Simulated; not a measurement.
input.yaml

```yaml
crystal:
  lattice:
    - [4.9455289711, 0.0, 0.0]
    - [0.0, 4.9455289711, 0.0]
    - [0.0, 0.0, 4.9455289711]
  atoms:
    - { symbol: Ir, position: [1.0, 0.0, 1.0] }
    - { symbol: Ir, position: [0.5, 0.5, 0.5] }
    - { symbol: Ir, position: [0.25, 0.0, 0.5] }
    - { symbol: Ir, position: [0.75, 1.0, 0.5] }
    - { symbol: Ir, position: [0.5, 0.25, 1.0] }
    - { symbol: Ir, position: [0.5, 0.75, 0.0] }
    - { symbol: Ir, position: [0.0, 0.5, 0.25] }
    - { symbol: Ir, position: [0.0, 0.5, 0.75] }
hamiltonian:
  xc: pbe
  pseudopotentials:
    kind: paw
    paw:
      Ir: "pseudopotentials/Ir.paw"
basis:
  ecutwfc: 420
  fft_grid_basis: typed
kpoints:
  mp_grid: { grid: [7, 7, 7], shift: [0, 0, 0] }
magnetization:
  spin_polarized: false
scf:
  occupations: { method: fermi_dirac, width: 0.1 }
```

Terminal output

```
Engine: dft, x86_64-unknown-linux-gnu
Pseudopotentials: kind: paw
Pseudopotential: Ir, paw, valence charge 17, recommended cutoff 420 eV (normal) 
Functional definition: PBE
  parameter kappa = 0.804
  parameter beta = 0.06672455060314922
  exchange = pbe_x(kappa = kappa, mu = beta*pi^2/3)
  correlation = pbe_c(beta = beta)
Crystal: 8 atoms, lattice volume = 120.959 Å³
Basis set: ecut = 420 eV, 2373 PW (Γ)
Bands: 82, of which v1, the nominal top of the filled ones, is band 68 counted from 1 (67 counted from 0)
Symmetry: 48 space group operations
Space group: Pm-3n (ITA 223), of the structure as read, at distance tolerance 4.9e-5 Å
k-points: 20 of 343
Non-local potential: Ir, projectors of the file, l = 0: 3, l = 1: 2, l = 2: 2, l = 3: 1
PAW form: soft (Blöchl's): semilocal exchange-correlation on the pseudo side does not see the compensation charge
PAW one-centre angular grid: Ir, 590 points (default); XC on 64 Gauss nodes
Initial density: superposition of atomic densities (neutral atoms: chi_scale 0, normalization atom), corrected by the library's trained network
Initial wavefunctions: pseudopotential atomic-orbital guess
Functional: x = pbe(κ = 0.804, μ = 0.2195149727645171), c = pbe(β = 0.06672455060314922)
SCF iter   1: F=—  HF=-95478.517069 eV  |F-HF|=—  |Δ(HF+E_count)|=         —  Δρ=8.12e-3  dr2=2.66e-2  ethr=1.77e-3  ⟨swp⟩=5.1  Hψ=5156  notcnv=0  defer=15
SCF iter   2: F=—  HF=-95478.520976 eV  |F-HF|=—  |Δ(HF+E_count)|=   3.91e-3  Δρ=3.89e-3  dr2=5.49e-3  ethr=1.95e-5  ⟨swp⟩=1.9  Hψ=2360  notcnv=0  defer=20
SCF iter   3: F=—  HF=-95478.522501 eV  |F-HF|=—  |Δ(HF+E_count)|=   1.53e-3  Δρ=5.46e-4  dr2=9.92e-5  ethr=4.03e-6  ⟨swp⟩=2.9  Hψ=3006  notcnv=0  defer=20
SCF iter   4: F=—  HF=-95478.522597 eV  |F-HF|=—  |Δ(HF+E_count)|=   9.54e-5  Δρ=6.23e-5  dr2=2.30e-6  ethr=7.30e-8  ⟨swp⟩=2.0  Hψ=2123  notcnv=0  defer=20
SCF iter   5: F=—  HF=-95478.522597 eV  |F-HF|=—  |Δ(HF+E_count)|=   2.55e-7  Δρ=1.62e-5  dr2=2.06e-7  ethr=1.69e-9  ⟨swp⟩=2.8  Hψ=2853  notcnv=0  defer=20
SCF iter   6: F=-95478.522597 eV  HF=-95478.522597 eV  |F-HF|=3.22e-9  |Δ(HF+E_count)|=  4.07e-10  Δρ=2.40e-6  dr2=7.28e-9  ethr=7.35e-11  ⟨swp⟩=2.0  Hψ=3082  notcnv=0
SCF 1 converged in 6 iterations: F = -95478.522597 eV  dr2 = 7.28e-9
SCF converged after 6 iterations
Free energy (F): -95478.522597 eV
Harris-Foulkes:  -95478.522597 eV  (|F-HF|=3.22e-9)
Internal energy: -95478.141075 eV  (E = F + TS)
E sigma→0 (E₀):  -95478.331836 eV
Entropy (-TS):   -0.381522 eV (-47.690 meV/atom)
Fermi energy:    23.806562 eV
--- Per-component energies (eV) ---
  E_band       = -890.316301
  E_kinetic    = 4980.847505
  E_local      = -9229.596878  (includes V_loc(G=0)·N_el)
  E_nonlocal   = 585.059311
  E_hartree    = 3512.234252
  E_xc         = -2138.990154
  E_vxc        = -2394.210335  (∫ρ·V_xc dr)
  E_paw        = -73788.685060  (= ΣΔE_a)
  E_vpaw       = -1856.881598  (= ΣTr[D̂ρ^β])
  E_aug_tail   = 0.000481  (compensation charges beyond the density's cutoff)
  E_ewald      = -19399.010532
  E_smearing   = -0.381522  (= −TS)
  E_closure    = 0.000000  (closes the sum)
  Σ components = -95478.522597   (vs F -95478.522597, Δ=0.00e0)
```

Cost: the run behind this (8 atoms in its input) took 6.2 s (wall time) on 2 threads (processor not recorded). The program was a development build.
